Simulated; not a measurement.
Theory: DFT PBE, scalar-relativistic, plane waves, PAW. All cells share a 420 eV cutoff and Γ-centred k meshes spaced at most about 0.3 Å⁻¹ (about 0.25 or finer for metals, 2π included). No spin polarisation in the final relaxations.

All energies are static (0 K, no zero-point motion). All come from trial cells, and lower structures may exist.

Problem. Order these relaxed structures of BiAsS by energy, lowest first, with the energy over the lowest of them.
A.

Space group P-6m2 (No. 187). a = 4.737 Å, b = 4.737 Å, c = 3.474 Å, α = 90.00°, β = 90.00°, γ = 120.00°
```json
{"atom": "Bi", "site": "1a", "symmetry": "-6m2", "x": "0.0000", "y": "0.0000", "z": "0.0000"}
{"atom": "As", "site": "1f", "symmetry": "-6m2", "x": "0.6667", "y": "0.3333", "z": "0.5000"}
{"atom": "S", "site": "1d", "symmetry": "-6m2", "x": "0.3333", "y": "0.6667", "z": "0.5000"}
```

B.

Space group P6_3/mmc (No. 194). a = 5.122 Å, b = 5.122 Å, c = 5.942 Å, α = 90.00°, β = 90.00°, γ = 120.00°
| atom | site | symmetry | x | y | z |
| --- | --- | --- | --- | --- | --- |
| Bi | 2d | -6m2 | 0.3333 | 0.6667 | 0.7500 |
| As | 2c | -6m2 | 0.6667 | 0.3333 | 0.7500 |
| S | 2a | -3m. | 0.0000 | 0.0000 | 0.5000 |

C.

Space group R-3m:H (No. 166). a = 4.714 Å, b = 4.714 Å, c = 25.576 Å, α = 90.00°, β = 90.00°, γ = 120.00°
```
atom  site  symmetry       x       y       z
  Bi    6c        3m  0.3333  0.6667  0.8022
  As    6c        3m  0.0000  0.0000  0.7147
   S    6c        3m  0.6667  0.3333  0.9597
```

D.

Space group P4/nmm:1 (No. 129). a = 5.479 Å, b = 5.479 Å, c = 5.233 Å, α = 90.00°, β = 90.00°, γ = 90.00°
```csv
atom,site,symmetry,x,y,z
Bi,2c,4mm,0.5000,0.0000,0.2405
As,2a,-4m2,0.5000,0.5000,0.0000
S,2b,-4m2,0.5000,0.5000,0.5000
```

Solution. D (0 meV/atom), C (69 meV/atom), A (224 meV/atom), B (240 meV/atom). Forms: D P4/nmm; C R-3m; A P-6m2; B P6_3/mmc. Even the lowest lies +0.12 eV/atom against the elements.

Spin–orbit coupling, which can matter for Bi, is left out. Cells relaxed within their symmetry can be saddle points. Some candidate types were left out of the draw beforehand, so a known form may be missing.

Time and hardware: 4 of the runs behind this (PBE cell relaxation; inputs of 3 to 6 atoms) took 22 s to 2.7 min of wall time each, on one thread of AMD EPYC 9R45 (Zen 5). Launch command: `dft run input.yaml --threads 1 --pin off --max-ram 2560MiB --backend cpu --events-out ev --progress --plain --runs-dir out`. The hosts were shared, and the program was a development build.
